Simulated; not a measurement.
# Infrared modes and screening in BaFBr (PbFCl type)

Perturbation theory with PBEsol on the PBEsol cell, ground state and force constants on a 6×6×4 mesh. Note: simulated data, non-magnetic, for a generated structure that need not be the stable one.

The symmetry is P4/nmm (No. 129, tetragonal); conventional cell a = 4.456 Å, c = 7.389 Å, 24.45 Å³ an atom. F has 4 Ba at 2.64 Å and 4 Br at 3.42 Å; Ba has 4 F at 2.64 Å and 5 Br at 3.37 Å; Br has 5 Ba at 3.37 Å and 4 F at 3.42 Å.

```
CELL_PARAMETERS angstrom
4.45600 0.00000 0.00000
0.00000 4.45600 0.00000
0.00000 0.00000 7.38923
ATOMIC_POSITIONS crystal
F 0.50000 0.50000 0.00000
F 0.00000 0.00000 0.00000
Ba 0.50000 0.00000 0.80808
Ba 0.00000 0.50000 0.19192
Br 0.50000 0.00000 0.35195
Br 0.00000 0.50000 0.64805
```

Optical modes without the longitudinal term:

| ω (cm⁻¹) | degeneracy | IR intensity, summed over the level ((D/Å)²/amu) |
| --- | --- | --- |
| 73 | 2 | 0.00 |
| 93 | 2 | 3.63 |
| 93 | 1 | 2.86 |
| 101 | 1 | 0.00 |
| 106 | 2 | 0.00 |
| 124 | 1 | 0.00 |
| 196 | 2 | 13.63 |
| 206 | 1 | 0.00 |
| 232 | 2 | 0.00 |
| 263 | 1 | 6.79 |

The zone-centre optical frequencies run from 73 to 263 cm⁻¹, none imaginary (the rest of the zone wasn't tested). With the long-range field the highest mode reaches 322 cm⁻¹. Of the real levels 4 are infrared active, the strongest at 196 cm⁻¹.

ε∞: 3.40 along x and y, 3.32 along z. With the ions relaxed, ε⁰ is 9.0 along x and y, 9.6 along z. Born charges, averaged over directions: F -1.51, Ba +2.75, Br -1.24 e.

For comparison, on the r2SCAN cell the mean ε∞ is 3.06 with r2SCAN (ground state on 6×6×4; least gap 5.40 eV), 3.24 with PBE (ground state on 6×6×4; least gap 4.89 eV).

The runs are scalar-relativistic, without spin-orbit coupling.

Time and hardware: 8 timed runs behind this needed 5.3 to 94 s of wall time each (median 25 s), on 4 threads of Arm Neoverse V1. For example: PBE band structure (6 atoms), 5.3 s; r2SCAN single point (6 atoms), 7 s; PBE relaxation (6 atoms), 21 s; PBEsol relaxation (6 atoms), 21 s; r2SCAN relaxation (6 atoms), 29 s; PBEsol phonon run, 82 s. Each time covers all that its run computed. The hosts were shared with other jobs. The program was a development build.
